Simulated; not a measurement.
AcN in the WC-type structure

Level of theory: DFT, PBEsol, scalar-relativistic, no spin polarisation; plane waves to 600 eV with PAW datasets, 10×10×10 k-mesh, Gaussian smearing of 0.05 eV. The datasets are the program's generated set soft_2.

```cif
data_structure
_symmetry_space_group_name_H-M 'P 1'
_symmetry_Int_Tables_number 1
_cell_length_a 3.6552
_cell_length_b 3.6552
_cell_length_c 3.3338
_cell_angle_alpha 90.000
_cell_angle_beta 90.000
_cell_angle_gamma 120.000
_cell_volume 38.57
loop_
_atom_site_label
_atom_site_type_symbol
_atom_site_fract_x
_atom_site_fract_y
_atom_site_fract_z
_atom_site_occupancy
Ac1 Ac 0.00000 0.00000 0.00000 1
N1 N 0.66667 0.33333 0.50000 1
```

The structure was built from a prototype; whether the compound forms in it isn't claimed.

The cell above was scaled in volume, and shape and atoms were relaxed at each volume within its symmetry. Energies are counted from the cell above.

Cell and atoms are those of this level's equilibrium.

```csv
V (Å³/atom),ΔE (meV/atom),P (GPa)
18.51,?,?
18.90,2.7,2.2
19.29,0.0,0.0
19.67,2.4,-2.0
20.06,9.4,-3.8
```

(1) Fill in the withheld row.

(2) What do the points give for the equilibrium volume, the bulk modulus and its pressure derivative (third-order Birch–Murnaghan)?

Answers:

(1) ΔE (meV/atom): 10.9, P (GPa): 4.7.

(2) V0 = 19.29 Å³/atom, B0 = 105 GPa, B0′ = 4.1.

B0·V0 = 104.8 GPa × 19.29 Å³ = 12.61 eV/atom sets the scale: near the minimum ΔE ≈ ½ B0 V0 x², with x = V/V0 − 1, and a pressure of 1.0 GPa squeezes the volume by about 1 %. At the ends of the curve: x = −4.0 % predicts 10.2 meV/atom and the run gives 10.9; x = +4.0 % predicts 10.0 meV/atom and the run gives 9.4. The lopsidedness is anharmonic: atoms resist being pushed together more than being pulled apart.

Spin–orbit coupling, which matters for such heavy elements, is left out. The run is a metal.

Wall times with 2 atoms in the input, where recorded: PBEsol fixed-volume relaxation (4 runs), 10 to 12 s each; PBEsol single point, 12 s. They ran on 4 threads of Arm Neoverse V2. Launch command: `dft run input.yaml --threads 4 --pin off --max-ram 4096MiB --backend cpu --events-out ev --progress --plain --runs-dir out`. This isn't a like-for-like benchmark. The hosts were shared, so the times are rough. The program was a development build.
